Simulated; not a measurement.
Loss of HF: C4H9F → C4H8 + HF

Species: C4H9F (1-fluorobutane) `CCCCF`, singlet; C4H8 (1-butene) `C=CCC`, singlet; HF (hydrogen fluoride), singlet. 

Shapes, held fixed at every level: PBE0-D4/def2-TZVP. Flexible molecules stand in one conformer, not always the lowest. Programs: an electronic-structure code. Electronic energies: no zero-point or thermal term.

Task: Estimate ΔE of this reaction.

Result: The highest level, CCSD(T)/CBS estimate, gives ΔE = +50.7 kJ/mol; the levels span +50.7 to +77.0. The column of differences is taken from that level and isn't an error. No measured value is set beside it here. The CBS estimate extrapolates MP2 from def2-TZVPP and def2-QZVPP and adds CCSD(T) − MP2 in the triple-zeta set, cores frozen. Core time is wall time times threads, on shared x86 and Arm servers, and rough.

```json
{"level": "HF/def2-TZVPP", "kind": "Hartree–Fock", "ΔE (kJ/mol)": "+52.2", "less CCSD(T)/CBS estimate": "+1.5", "core time (sum over the molecules)": "–"}
{"level": "PBE-D4/def2-TZVPP", "kind": "GGA", "ΔE (kJ/mol)": "+64.0", "less CCSD(T)/CBS estimate": "+13.3", "core time (sum over the molecules)": "16 s"}
{"level": "r2SCAN-D4/def2-TZVPP", "kind": "meta-GGA", "ΔE (kJ/mol)": "+68.8", "less CCSD(T)/CBS estimate": "+18.1", "core time (sum over the molecules)": "29 s"}
{"level": "wB97M-V/def2-TZVPP", "kind": "range-separated hybrid", "ΔE (kJ/mol)": "+65.2", "less CCSD(T)/CBS estimate": "+14.5", "core time (sum over the molecules)": "63 s"}
{"level": "wB97X-V/def2-TZVPP", "kind": "range-separated hybrid", "ΔE (kJ/mol)": "+77.0", "less CCSD(T)/CBS estimate": "+26.3", "core time (sum over the molecules)": "43 s"}
{"level": "CCSD/def2-TZVPP", "kind": "coupled cluster or CI", "ΔE (kJ/mol)": "+55.4", "less CCSD(T)/CBS estimate": "+4.7", "core time (sum over the molecules)": "–"}
{"level": "CCSD(T)/CBS estimate", "kind": "coupled cluster or CI", "ΔE (kJ/mol)": "+50.7", "less CCSD(T)/CBS estimate": "0.0", "core time (sum over the molecules)": "25 min"}
```

Cost: 17 of the runs behind this (inputs of 2 to 14 atoms) needed 0.2 s to 4.7 min of wall time each (median 3 s), on 2 to 4 threads of Arm Neoverse V1 (where recorded). For example: PBE-D4/def2-TZVPP single point (3 runs), 0.2 to 3 s each; wB97X-V/def2-TZVPP single point (3 runs), 0.4 to 8 s each; wB97M-V/def2-TZVPP single point (3 runs), 0.55 to 12 s each; CCSD(T)/def2-TZVPP single point (3 runs), 0.25 s to 4.7 min each. The times give a sense of scale, and aren't a controlled comparison. Some hosts were shared, and the program was a development build.
